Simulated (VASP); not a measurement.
# ZnS (P6_3mc) in VASP: notebook, part 2 of 2

VASP 6.6.1. The steps go on from the part before.

## 4. Single point, r2SCAN

This run uses another cell than the first one, of 20.20 Å³/atom.

File POSCAR:

```
ZnS
1.0
    3.8480166318      0.0000000000      0.0000000000
   -1.9240083159      3.3324801573      0.0000000000
    0.0000000000      0.0000000000     12.6029163237
Zn S
4 4
Direct
    0.6666666667      0.3333333333      0.7500000000
    0.3333333333      0.6666666667      0.2500000000
    0.0000000000      0.0000000000      0.5000000000
    0.0000000000      0.0000000000      0.0000000000
    0.6666666667      0.3333333333      0.9375000000
    0.3333333333      0.6666666667      0.4375000000
    0.0000000000      0.0000000000      0.6875000000
    0.0000000000      0.0000000000      0.1875000000
```

File INCAR.step1:

```
SYSTEM = ZnS
  PREC = Accurate
  ENCUT = 520
  ISMEAR = -1
  SIGMA = 0.05
  LREAL = .FALSE.
  LASPH = .TRUE.
  NELM = 80
  NBANDS = 46
  GGA = PE
  ALGO = Normal
  EDIFF = 1E-4
  LWAVE = .TRUE.
  LCHARG = .FALSE.
```

File INCAR.step2:

```
SYSTEM = ZnS
  PREC = Accurate
  ENCUT = 520
  EDIFF = 1E-6
  ISMEAR = -1
  SIGMA = 0.05
  LREAL = .FALSE.
  LASPH = .TRUE.
  NELM = 80
  ALGO = Normal
  ISIF = 2
  LWAVE = .FALSE.
  LCHARG = .FALSE.
  METAGGA = R2SCAN
  LMIXTAU = .TRUE.
  NBANDS = 46
  ISTART = 1
```

File KPOINTS:

```
Automatic mesh
0
G
  8 8 3
  0 0 0
```

Potentials or basis: VASP PAW PBE potentials, release 64 (Zn, S).

Run with:

```
$ cat potpaw_PBE.64/Zn/POTCAR potpaw_PBE.64/S/POTCAR > POTCAR
$ cp INCAR.step1 INCAR
$ mpirun -np 1 vasp_std > vasp.out
$ cp INCAR.step2 INCAR
$ mpirun -np 1 vasp_std > vasp.out
```

OUTCAR:

```text
SYSTEM = ZnS
   PREC = Accurate
   ENCUT = 520
   EDIFF = 1E-6
   ISMEAR = -1
   LREAL = .FALSE.
   LASPH = .TRUE.
   NELM = 80
   ISIF = 2
   METAGGA = R2SCAN
   ISTART = 1

 ion  position               nearest neighbor table
   1  0.667  0.333  0.750-   7 2.36   7 2.36   7 2.36   5 2.36
   2  0.333  0.667  0.250-   8 2.36   8 2.36   8 2.36   6 2.36
   3  0.000  0.000  0.500-   6 2.36   6 2.36   6 2.36   7 2.36
   4  0.000  0.000  0.000-   5 2.36   5 2.36   5 2.36   8 2.36
   5  0.667  0.333  0.938-   4 2.36   4 2.36   4 2.36   1 2.36
   6  0.333  0.667  0.438-   3 2.36   3 2.36   3 2.36   2 2.36
   7  0.000  0.000  0.688-   1 2.36   1 2.36   1 2.36   3 2.36
   8  0.000  0.000  0.188-   2 2.36   2 2.36   2 2.36   4 2.36

  LATTYP: Found a hexagonal cell.
 ALAT       =     3.8480166318
 C/A-ratio  =     3.2751719989

  Lattice vectors:

 A1 = (   3.8480166318,   0.0000000000,   0.0000000000)
 A2 = (  -1.9240083159,   3.3324801573,   0.0000000000)
 A3 = (   0.0000000000,   0.0000000000,  12.6029163237)

[... 186 lines left out ...]
 cond. band min:       4.2229579651   @ k =   0.0000   0.0000   0.0000
 fundamental gap:      2.6029651230
 Fermi energy:         2.6461913954

 k-point     1 :       0.0000    0.0000    0.0000
  band No.  band energies     occupation
      1     -11.8991      2.00000
      2     -11.4922      2.00000
      3     -11.4799      2.00000
      4     -10.9984      2.00000
      5      -4.7885      2.00000
      6      -4.7853      2.00000
[... 969 lines left out ...]
     45       9.4373      0.00000
     46       9.7047      0.00000

------------------------ aborting loop because EDIFF is reached ----------------------------------------

  FORCE on cell =-STRESS in cart. coord.  units (eV):
  Direction    XX          YY          ZZ          XY          YZ          ZX
  --------------------------------------------------------------------------------------
  -------------------------------------------------------------------------------------
  Total       -2.2410872     -2.2410872     -2.3929712      0.0000000      0.0000000      0.0000000
  in kB      -22.2174276    -22.2174276    -23.7231577      0.0000000      0.0000000      0.0000000
  external PRESSURE =     -22.7193377 kB  Pullay stress =       0.0000000 kB

 VOLUME and BASIS-vectors are now :
 -----------------------------------------------------------------------------
  energy-cutoff  :      520.00
  volume of cell :      161.61
      direct lattice vectors                 reciprocal lattice vectors
     3.848016632  0.000000000  0.000000000     0.259874137  0.150038403  0.000000000
    -1.924008316  3.332480157  0.000000000     0.000000000  0.300076806  0.000000000
     0.000000000  0.000000000 12.602916324     0.000000000  0.000000000  0.079346714

 POSITION                                       TOTAL-FORCE (eV/Angst)
 -----------------------------------------------------------------------------------
      1.92401      1.11083      9.45219        -0.000000     -0.000000     -0.003160
     -0.00000      2.22165      3.15073         0.000000     -0.000000     -0.003160
      0.00000      0.00000      6.30146         0.000000      0.000000      0.006417
      0.00000      0.00000      0.00000        -0.000000     -0.000000      0.006417
      1.92401      1.11083     11.81523         0.000000     -0.000000      0.024865
     -0.00000      2.22165      5.51378         0.000000     -0.000000      0.024865
      0.00000      0.00000      8.66450         0.000000     -0.000000     -0.028122
      0.00000      0.00000      2.36305         0.000000     -0.000000     -0.028122
 -----------------------------------------------------------------------------------
    total drift:                                0.000000      0.000000     -0.088414

  FREE ENERGIE OF THE ION-ELECTRON SYSTEM (eV)
  ---------------------------------------------------
  free  energy   TOTEN  =       -75.4211400683 eV

  energy  without entropy=      -75.4211400682  energy(sigma->0) =      -75.42114007
```

OSZICAR.step1:

```text
N       E                     dE             d eps       ncg     rms          rms(c)
DAV:   1     0.592960374654E+03    0.59296E+03   -0.33195E+04  1840   0.188E+03
DAV:   2     0.521132493265E+02   -0.54085E+03   -0.52001E+03  1840   0.435E+02
DAV:   3    -0.252307437408E+02   -0.77344E+02   -0.76286E+02  2018   0.152E+02
DAV:   4    -0.290468543311E+02   -0.38161E+01   -0.37983E+01  2230   0.338E+01
DAV:   5    -0.291064425112E+02   -0.59588E-01   -0.59559E-01  2186   0.431E+00    0.133E+01
DAV:   6    -0.273619754278E+02    0.17445E+01   -0.35774E+00  2814   0.411E+01    0.103E+01
DAV:   7    -0.274644578162E+02   -0.10248E+00   -0.43299E+00  2066   0.816E+00    0.399E+00
DAV:   8    -0.273985360590E+02    0.65922E-01   -0.27986E-01  2328   0.467E+00    0.118E+00
DAV:   9    -0.273984881328E+02    0.47926E-04   -0.68082E-02  2386   0.265E+00    0.378E-01
DAV:  10    -0.273987300654E+02   -0.24193E-03   -0.34599E-03  2178   0.749E-01    0.202E-01
DAV:  11    -0.273991864008E+02   -0.45634E-03   -0.80854E-04  2072   0.382E-01    0.873E-02
DAV:  12    -0.273992460676E+02   -0.59667E-04   -0.21240E-04  1662   0.324E-01
   1 F= -.27399246E+02 E0= -.27399246E+02  d E =-.103519E-09
```

Wall time 5.3 min (1 thread of Intel Xeon 6975P-C (Granite Rapids), shared host); peak memory 0.37 GiB.

What came out:

```yaml
Free_energy: -75.4211 eV
Pressure: -2.3 GPa
Largest_force: 0.028 eV/Å
Band_gap_on_the_k_mesh: 2.60 eV
```

Forces in eV/Å, atoms in the order of the input:
```
Zn   0.000  0.000 -0.003
Zn   0.000  0.000 -0.003
Zn   0.000  0.000  0.006
Zn   0.000  0.000  0.006
S    0.000  0.000  0.025
S    0.000  0.000  0.025
S    0.000  0.000 -0.028
S    0.000  0.000 -0.028
```

Levels at points of the mesh, in eV from the valence-band top:
```tsv
k point	band 33	band 34	band 35	band 36	band 37	band 38	band 39	band 40
(0.00, 0.00, 0.00)	-0.45	-0.04	0.00	0.00	2.60	3.66	3.86	4.10
(0.50, 0.00, 0.00)	-1.57	-1.56	-1.09	-0.86	3.74	3.76	4.18	4.77
```

Caveat: the PAW data sets were made with another functional, which shifts forces and pressure a little. r2SCAN opens gaps a little over a GGA but as a rule still falls short of measured ones.

## 5. Single point, r2SCAN

This run uses another cell than the first one, of 20.60 Å³/atom.

POSCAR, as its differences from that of step 4:

```diff
@@ -2,5 +2,5 @@
 1.0
-    3.8480166318      0.0000000000      0.0000000000
-   -1.9240083159      3.3324801573      0.0000000000
-    0.0000000000      0.0000000000     12.6029163237
+    3.8730044530      0.0000000000      0.0000000000
+   -1.9365022265      3.3541202452      0.0000000000
+    0.0000000000      0.0000000000     12.6847557358
 Zn S
```

File INCAR.step1:

```
PREC     = Accurate       # precision mode
ENCUT    = 520            # plane-wave cutoff, eV
ISMEAR   = -1             # smearing method
SIGMA    = 0.05           # smearing width, eV
LREAL    = False          # projectors in reciprocal space
LASPH    = True           # aspherical terms in the spheres
NELM     = 100            # most SCF steps
NBANDS   = 46             # bands
GGA      = PE             # functional
ALGO     = Normal         # electronic algorithm
EDIFF    = 1E-4           # SCF threshold, eV
LWAVE    = True           # write WAVECAR
LCHARG   = False          # write CHGCAR
```

File INCAR.step2:

```
PREC     = Accurate       # precision mode
ENCUT    = 520            # plane-wave cutoff, eV
EDIFF    = 1E-7           # SCF threshold, eV
ISMEAR   = -1             # smearing method
SIGMA    = 0.05           # smearing width, eV
LREAL    = False          # projectors in reciprocal space
LASPH    = True           # aspherical terms in the spheres
NELM     = 100            # most SCF steps
ALGO     = Normal         # electronic algorithm
ISIF     = 2              # what is computed and relaxed
LWAVE    = False          # write WAVECAR
LCHARG   = False          # write CHGCAR
METAGGA  = R2SCAN         # meta-GGA
LMIXTAU  = True         
NBANDS   = 46             # bands
ISTART   = 1
```

File KPOINTS:

```
regular mesh
0
Gamma
  8 8 3
```

Run with:

```
$ cat potpaw_PBE.64/Zn/POTCAR potpaw_PBE.64/S/POTCAR > POTCAR
$ cp INCAR.step1 INCAR
$ mpirun -np 1 vasp_std > vasp.out
$ cp INCAR.step2 INCAR
$ mpirun -np 1 vasp_std > vasp.out
```

Wall time 5.7 min (1 thread of Intel Xeon 6975P-C (Granite Rapids), shared host); peak memory 0.37 GiB.

Results (log left out):

* Free energy: -75.3623 eV
* Pressure: -3.6 GPa
* Largest force: 0.027 eV/Å
* Band gap on the k mesh: 2.51 eV

Forces in eV/Å, atoms in the order of the input:
```
Zn   0.000  0.000 -0.005
Zn   0.000  0.000 -0.005
Zn   0.000  0.000  0.001
Zn   0.000  0.000  0.001
S    0.000  0.000  0.027
S    0.000  0.000  0.027
S    0.000  0.000 -0.023
S    0.000  0.000 -0.023
```

Stress tensor (GPa, compression positive):
```
-3.53  0.00  0.00
 0.00 -3.53  0.00
 0.00  0.00 -3.67
```

Levels at points of the mesh, in eV from the valence-band top:
```tsv
k point	band 34	band 35	band 36	band 37	band 38	band 39
(0.00, 0.00, 0.00)	-0.04	0.00	0.00	2.51	3.62	3.80
(0.50, 0.00, 0.00)	-1.51	-1.05	-0.84	3.73	3.77	4.18
```

Caveat: the cell stands under tension; the PAW data sets were made with another functional, which shifts forces and pressure a little. A k mesh can miss the band edges.

## 6. The runs side by side

| cell | gap on the mesh (eV) | pressure (GPa) | largest force (eV/Å) |
| --- | --- | --- | --- |
| a = 3.797, b = 3.797, c = 12.436 Å, angles 90.0, 90.0, 120.0°, 8 atoms | 2.79 | 0.7 | 0.04 |
| a = 3.823, b = 3.823, c = 12.520 Å, angles 90.0, 90.0, 120.0°, 8 atoms | 2.70 | -0.9 | 0.03 |
| a = 3.848, b = 3.848, c = 12.603 Å, angles 90.0, 90.0, 120.0°, 8 atoms | 2.60 | -2.3 | 0.03 |
| a = 3.873, b = 3.873, c = 12.685 Å, angles 90.0, 90.0, 120.0°, 8 atoms | 2.51 | -3.6 | 0.03 |

Alike in all rows: task single point; level r2SCAN; potentials or basis VASP PAW PBE potentials, release 64 (Zn, S); no spin polarisation; k mesh 8 × 8 × 3; cutoff (eV) 520; smearing fermi-dirac 0.05 eV.

Caveats: the PAW data sets were made with another functional, which shifts forces and pressure a little; the cell stands under tension (at least some runs).

Total energies depend on the potentials used, so only differences within one code and one set of settings carry meaning.

## 7. Against experiment

Step 2. A measured gap of ZnS is 3.911 eV (direct; 4 K; a printed reference work, monograph); the calculated 2.79 eV misses it by -1.12 eV. The value is that of r2SCAN on a finite k mesh, which can miss the band edges, without temperature or zero-point motion.

Step 3. A measured gap of ZnS is 3.911 eV (direct; 4 K; a printed reference work, monograph); the calculated 2.70 eV misses it by -1.21 eV. The value is that of r2SCAN on a finite k mesh, which can miss the band edges, without temperature or zero-point motion.
